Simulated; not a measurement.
## Charge transition levels of Sc started on a Si site next to an O vacancy in α-quartz SiO2

Supercell of 71 atoms (a = 9.902 Å, b = 9.902 Å, c = 10.886 Å, α = 90.00°, β = 90.00°, γ = 120.00°), the single k point (¼, ¼, ¼) without its symmetry partners, the program with PAW and plane waves, without spin–orbit coupling. Each charge state was relaxed with PBEsol; other functionals are single points on PBEsol atoms; where several starts ran, each row takes the lowest. The valence top and gap of the host come from its small cell on a dense mesh, with the band extrema sought between the mesh points, lined up by the mean potential. Energies hold the monopole and alignment terms (assumed dielectric constant 4.5) and put the Fermi level at the host's valence top.

PBEsol (host gap 5.72 eV):

```tsv
charge	energy less that of q = +1 (eV)	moment (μB)	nearest atoms to the placed atom or the middle of the vacant sites (Å)
+1	0.000	0 (no spin)	O 1.91, O 1.91, O 1.95, O 2.24
0	3.348	1.0	O 1.89, O 1.89, O 1.90, Si 3.05
−1	6.147	0 (no spin)	O 1.90, O 1.91, O 1.92, Si 2.76
```

Q: Where do the PBEsol transition levels lie? A level (q/q′) is [E(q′) − E(q)]/(q − q′).

A: Among the charges computed, from the valence top: (+1/−1) at 3.07 eV. The state 0 is never the lowest among those computed.

Q: With a host gap of 7.67 eV, estimate where HSE06 puts the levels of the charges +1, 0, −1.

A: Among the charges computed, from the valence top: (+1/−1) at 4.17 eV. The state 0 is never the lowest among those computed.

HSE06 (host gap 7.67 eV):

```
charge  energy less that of q = +1 (eV)  moment (μB)  nearest atoms to the placed atom or the middle of the vacant sites (Å)
    +1                            0.000  0 (no spin)                                          O 1.91, O 1.91, O 1.95, O 2.24
     0                            4.311          1.0                                         O 1.89, O 1.89, O 1.90, Si 3.05
    −1                            8.334  0 (no spin)                                         O 1.90, O 1.91, O 1.92, Si 2.76
```

Q: By HSE06 the formation energies against the elements at the valence top are 1.24 eV (q = +1), 5.55 eV (q = 0), 9.58 eV (q = −1). Which of these states is stable with the Fermi level 5.75 eV above the valence top?

A: E(q) + q·E_F gives 6.99 eV (q = +1), 5.55 eV (q = 0), 3.83 eV (q = −1), so q = −1 (charges beyond the list could lie lower).

Each state relaxed from few starts and may have missed a lower structure; the structure can change with the charge, also beyond the atoms listed.

The alignment term reaches 0.31 eV here, and the levels are uncertain by a good part of that.

The centre shows negative-U behaviour: with rising Fermi level it passes directly from the positive to the negative state, near mid-gap in both functionals. Trivalent Sc in place of tetravalent Si takes up one of the two electrons left by the missing oxygen, so the positive state formally has an empty vacancy orbital. The next two electrons probably enter an orbital based on the undercoordinated Si and directed towards Sc. The distances fit this: Si appears among the nearest neighbours at 3.05 Å in the neutral state, a weak contact at most, and moves in to 2.76 Å in the negative one, which suggests a polar Sc–Si bond with the pair mainly on Si. Pairing the electrons in this bond, together with the lattice relaxation, would then outweigh their mutual repulsion. The neutral state lies closer to stability in HSE06 than in PBEsol, so its absence there is the less secure result. The energies alone don't show how the added charge is shared between Si and Sc.

Wall-clock times, where recorded: PBEsol single point (5 runs, 2 to 72 atoms), 1.6 to 27 s each on 7 to 8 threads, plus one NVIDIA GB300 GPU for 3 of the runs; HSE06 single point (8 runs, 2 to 72 atoms), 3.9 s to 23 min each on 2 to 8 threads, plus one NVIDIA GB300 or H100 GPU for 4 of the runs; PBEsol relaxation (3 runs, 71 atoms), 25 to 88 s each on 2 to 8 threads, plus one NVIDIA H100 GPU for 2 of the runs. They ran on 2 to 8 threads of various AMD EPYC, Arm Neoverse and Intel Xeon processors (where recorded), plus one NVIDIA GB300 or H100 GPU for 9 of the runs. This isn't a like-for-like benchmark. Some machines were shared, so the times are rough. The program was a development build.
